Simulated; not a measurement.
An input:

```yaml
crystal:
  lattice:
    - [5.2390584319, 0.0, 0.0]
    - [0.0, 5.2390584319, 0.0]
    - [0.0, 0.0, 5.2390584319]
  atoms:
    - { symbol: Nb, position: [0.0, 0.0, 0.0] }
    - { symbol: Nb, position: [0.5, 0.5, 0.5] }
    - { symbol: Nb, position: [0.25, 0.0, 0.5] }
    - { symbol: Nb, position: [0.75, 0.0, 0.5] }
    - { symbol: Nb, position: [0.5, 0.25, 0.0] }
    - { symbol: Nb, position: [0.5, 0.75, 0.0] }
    - { symbol: Nb, position: [0.0, 0.5, 0.25] }
    - { symbol: Nb, position: [0.0, 0.5, 0.75] }
hamiltonian:
  xc: pbesol
  pseudopotentials:
    kind: paw
    paw:
      Nb: "pseudopotentials/Nb.paw"
basis:
  ecutwfc: 420
  fft_grid_basis: typed
kpoints:
  mp_grid: { grid: [5, 5, 5], shift: [0, 0, 0] }
magnetization:
  spin_polarized: false
scf:
  occupations: { method: fermi_dirac, width: 0.1 }
relax:
  max_steps: 60
  f_tol: 0.01
  cell: {}
```

Terminal output

```
Warning: the record states the generating functional pbe (its physics header spells it `PBE`), which answers neither for hamiltonian.xc's functional nor for the pbesol family's — results may be inconsistent (PPs are generated against a specific XC)
Engine: dft, aarch64-unknown-linux-gnu
Pseudopotentials: kind: paw
Pseudopotential: Nb, paw, valence charge 13, recommended cutoff 420 eV (normal) 
Functional definition: PBEsol
  exchange = pbesol_x
  correlation = pbesol_c
Crystal: 8 atoms, lattice volume = 143.800 Å³
Basis set: ecut = 420 eV, 2801 PW (Γ), exchange–correlation on 72×72×72 points (8 copies of the dense FFT grid, shifted against one another)
Bands: 63, of which v1, the nominal top of the filled ones, is band 52 counted from 1 (51 counted from 0)
Symmetry: 48 space group operations
Space group: Pm-3n (ITA 223), of the structure as read, at distance tolerance 5.2e-5 Å
k-points: 10 of 125
Non-local potential: Nb, projectors of the file, l = 0: 3, l = 1: 2, l = 2: 2, l = 3: 1
PAW form: soft (Blöchl's): semilocal exchange-correlation on the pseudo side does not see the compensation charge
PAW frozen core: Nb, regenerated for the run's functional, and the local potential with it (the file was generated under x = pbe(κ = 0.804, μ = 0.2195149727645171), c = pbe(β = 0.06672455060314922))
PAW one-centre angular grid: Nb, 590 points (default); XC on 64 Gauss nodes
Initial density: superposition of atomic densities (neutral atoms: chi_scale 0, normalization atom), corrected by the library's trained network
Initial wavefunctions: pseudopotential atomic-orbital guess
Functional: x = pbesol(κ = 0.804, μ = 0.12345679012345678), c = pbesol(β = 0.046)
SCF iter   1: F=—  HF=-35962.905103 eV  |F-HF|=—  |Δ(HF+E_count)|=         —  Δρ=5.77e-3  dr2=3.90e-2  ethr=1.77e-3  ⟨swp⟩=5.2  Hψ=2375  notcnv=0
SCF iter   2: F=—  HF=-35962.897782 eV  |F-HF|=—  |Δ(HF+E_count)|=   7.32e-3  Δρ=3.08e-3  dr2=8.41e-3  ethr=3.75e-5  ⟨swp⟩=1.0  Hψ=730  notcnv=0
SCF iter   3: F=—  HF=-35962.896256 eV  |F-HF|=—  |Δ(HF+E_count)|=   1.53e-3  Δρ=3.81e-4  dr2=9.54e-5  ethr=8.09e-6  ⟨swp⟩=2.0  Hψ=814  notcnv=0
SCF iter   4: F=—  HF=-35962.896377 eV  |F-HF|=—  |Δ(HF+E_count)|=   1.21e-4  Δρ=6.27e-5  dr2=3.38e-6  ethr=9.17e-8  ⟨swp⟩=2.4  Hψ=944  notcnv=0
SCF iter   5: F=—  HF=-35962.896377 eV  |F-HF|=—  |Δ(HF+E_count)|=   1.58e-7  Δρ=1.15e-5  dr2=1.29e-7  ethr=3.25e-9  ⟨swp⟩=2.5  Hψ=1066  notcnv=0
SCF iter   6: F=-35962.896377 eV  HF=-35962.896377 eV  |F-HF|=8.44e-10  |Δ(HF+E_count)|=   9.63e-9  Δρ=1.62e-6  dr2=3.07e-9  ethr=9.62e-11  ⟨swp⟩=3.1  Hψ=1737  notcnv=0
SCF 1 converged in 6 iterations: F = -35962.896377 eV  dr2 = 3.07e-9
relax step   1: F+E_penalty+E_count = -35962.89637703 eV  Δ(F+E_penalty+E_count) = +0.000e0 eV  max|allowed force component| = 9.686e-18 eV/Å  Δτ_max = 0.0000 Å  P = -0.039 GPa  Ω = 143.800 Å³  (6 SCF iters, dr2 threshold 1.00e-7 eV, accepted)
Initial density: handed on by an earlier stage of this run
Initial wavefunctions: pseudopotential atomic-orbital guess (no wavefunctions were taken with the density)
iter 1 solved again at ethr=1.12e-7 eV; its pass at ethr=3.10e-3 eV (dr2=1.17e-4 eV) is discarded
SCF iter   1: F=—  HF=-35962.896258 eV  |F-HF|=—  |Δ(HF+E_count)|=         —  Δρ=1.99e-6  dr2=3.85e-9  ethr=1.12e-7  ⟨swp⟩=3.0  Hψ=3710  notcnv=0
eigensolver tolerance schedule: the retry pair's looser diagonalisation over-reported the residual by 30258.62 of it (diagonalisation noise at an unbounded share of the residual, at the tolerance the schedule requests for it); recorded, not acted on — ethr = c·dr2/N_el stays at c = 1.0e-1
SCF iter   2: F=—  HF=-35962.896377 eV  |F-HF|=—  |Δ(HF+E_count)|=   1.19e-4  Δρ=1.09e-6  dr2=1.21e-9  ethr=3.70e-12  ⟨swp⟩=3.1  Hψ=1715  notcnv=0
SCF iter   3: F=—  HF=-35962.896377 eV  |F-HF|=—  |Δ(HF+E_count)|=  2.91e-11  Δρ=4.15e-7  dr2=1.82e-10  ethr=1.16e-12  ⟨swp⟩=1.0  Hψ=630  notcnv=0
iter 4 did not close the SCF: its close was put off for the readings that it lacked (scf_convergence_deferred on its scf_iter line)
SCF iter   4: F=-35962.896377 eV  HF=-35962.896377 eV  |F-HF|=7.28e-12  |Δ(HF+E_count)|=  2.18e-11  Δρ=1.37e-7  dr2=1.15e-11  ethr=1.00e-12  ⟨swp⟩=1.0  Hψ=630  notcnv=0
iter 5 did not close the SCF: its close was put off for the readings that it lacked (scf_convergence_deferred on its scf_iter line)
SCF iter   5: F=-35962.896377 eV  HF=-35962.896377 eV  |F-HF|=0.00e0  |Δ(HF+E_count)|=    0.00e0  Δρ=6.57e-8  dr2=2.46e-12  ethr=1.00e-12  ⟨swp⟩=1.0  Hψ=630  notcnv=0
iter 6 did not close the SCF: its close was put off for the readings that it lacked (scf_convergence_deferred on its scf_iter line)
SCF iter   6: F=-35962.896377 eV  HF=-35962.896377 eV  |F-HF|=7.28e-12  |Δ(HF+E_count)|=  7.28e-12  Δρ=2.94e-8  dr2=4.88e-13  ethr=1.00e-12  ⟨swp⟩=1.0  Hψ=630  notcnv=0
iter 7 did not close the SCF: its close was put off for the readings that it lacked (scf_convergence_deferred on its scf_iter line)
SCF iter   7: F=-35962.896377 eV  HF=-35962.896377 eV  |F-HF|=7.28e-12  |Δ(HF+E_count)|=  7.28e-12  Δρ=1.14e-8  dr2=7.83e-14  ethr=1.00e-12  ⟨swp⟩=1.0  Hψ=630  notcnv=0
SCF iter   8: F=-35962.896377 eV  HF=-35962.896377 eV  |F-HF|=7.28e-12  |Δ(HF+E_count)|=  7.28e-12  Δρ=3.41e-9  dr2=6.85e-15  ethr=1.00e-12  ⟨swp⟩=1.0  Hψ=1300  notcnv=0
SCF 2 converged in 8 iterations: F = -35962.896377 eV  dr2 = 6.85e-15
relax step   2: F+E_penalty+E_count = -35962.89637703 eV  Δ(F+E_penalty+E_count) = -6.476e-10 eV  max|allowed force component| = 1.026e-17 eV/Å  Δτ_max = 0.0000 Å  P = -0.039 GPa  Ω = 143.800 Å³  stress off target by 3.92e-2 GPa  SCF on the basis re-selected at this cell (its energy is not comparable with the rows above)  (8 SCF iters)
basis re-selected at this cell: Δ(F+E_penalty+E_count) = -6.476e-10 eV, ΔP = +0.000 GPa vs the last step (what re-selecting the basis moved, of the pressure what is left beyond the Pulay correction that the steps carried, after the strain that the cell walked since its last selection, with what the two solves' SCF thresholds leave and, on support functions, any second-order correction that the steps lacked; it is no measure of the basis error at this ecutwfc). This SCF's stress stands 3.92e-2 GPa from its target on what of the cell is left free (relax.cell.stress_tol is 5.00e-2 GPa) and its largest allowed force component is 1.03e-17 eV/Å (relax.f_tol is 1.00e-2 eV/Å): within both
SCF converged after 8 iterations
Free energy (F): -35962.896377 eV
Harris-Foulkes:  -35962.896377 eV  (|F-HF|=7.28e-12)
Internal energy: -35962.512211 eV  (E = F + TS)
E sigma→0 (E₀):  -35962.704294 eV
Entropy (-TS):   -0.384166 eV (-48.021 meV/atom)
Fermi energy:    17.760333 eV
--- Per-component energies (eV) ---
  E_band       = -547.848026
  E_kinetic    = 3163.942209
  E_local      = -5594.481289  (includes V_loc(G=0)·N_el)
  E_nonlocal   = 972.909706
  E_hartree    = 1741.613640
  E_xc         = -1396.994449
  E_vxc        = -1701.508428  (∫ρ·V_xc dr)
  E_paw        = -24142.528816  (= ΣΔE_a)
  E_vpaw       = -871.937548  (= ΣTr[D̂ρ^β])
  E_aug_tail   = 0.000048  (compensation charges beyond the density's cutoff)
  E_ewald      = -10708.482931
  E_core_change = 1.509671  (= ΣΔE_core)
  E_smearing   = -0.384166  (= −TS)
  E_closure    = 0.000000  (closes the sum)
  Σ components = -35962.896377   (vs F -35962.896377, Δ=0.00e0)
--- Forces (eV/Å), atoms counted from 1 ---
  atom   1  Nb     0.00000000    -0.00000000     0.00000000
  atom   2  Nb     0.00000000     0.00000000     0.00000000
  atom   3  Nb     0.00000000    -0.00000000     0.00000000
  atom   4  Nb     0.00000000     0.00000000     0.00000000
  atom   5  Nb    -0.00000000     0.00000000     0.00000000
  atom   6  Nb     0.00000000    -0.00000000     0.00000000
  atom   7  Nb    -0.00000000    -0.00000000    -0.00000000
  atom   8  Nb    -0.00000000    -0.00000000    -0.00000000
  max |Σ_I F_I| component: 1.04e-17 eV/Å
--- Stress (GPa, compression-positive) ---
       -0.039157       0.000000       0.000000
       -0.000000      -0.039157       0.000000
        0.000000       0.000000      -0.039157
  P = ⅓ Tr σ = -0.0392 GPa (-0.392 kbar)
--- Relaxed structure (1 steps of the walk, 1 accepted, 1 SCFs on fresh bases) ---
  F+E_penalty+E_count = -35962.89637703 eV   max|allowed force component| = 1.026e-17 eV/Å   (the final SCF, on the basis selected at the relaxed cell)
  cell:  # Å, volume = 143.8003 Å³
    - [5.2390584319, 0.0, 0.0]
    - [0.0, 5.2390584319, 0.0]
    - [0.0, 0.0, 5.2390584319]
  atoms:
    - { symbol: Nb, position: [0.0, 0.0, 0.0] }
    - { symbol: Nb, position: [0.5, 0.5, 0.5] }
    - { symbol: Nb, position: [0.25, 0.0, 0.5] }
    - { symbol: Nb, position: [0.7500000000000001, 0.0, 0.5] }
    - { symbol: Nb, position: [0.5, 0.25, 0.0] }
    - { symbol: Nb, position: [0.5, 0.7500000000000001, 0.0] }
    - { symbol: Nb, position: [0.0, 0.5, 0.25] }
    - { symbol: Nb, position: [0.0, 0.5, 0.7500000000000001] }
```

Launched by

```sh
dft run input.yaml --threads 4 --pin off --max-ram 8192MiB --backend cpu --events-out ev --progress --plain --runs-dir out
```

On 4 threads of Arm Neoverse V1 (shared host) this took about 3.4 s of wall time and 11 s of CPU time, with 0.53 GiB at the peak.
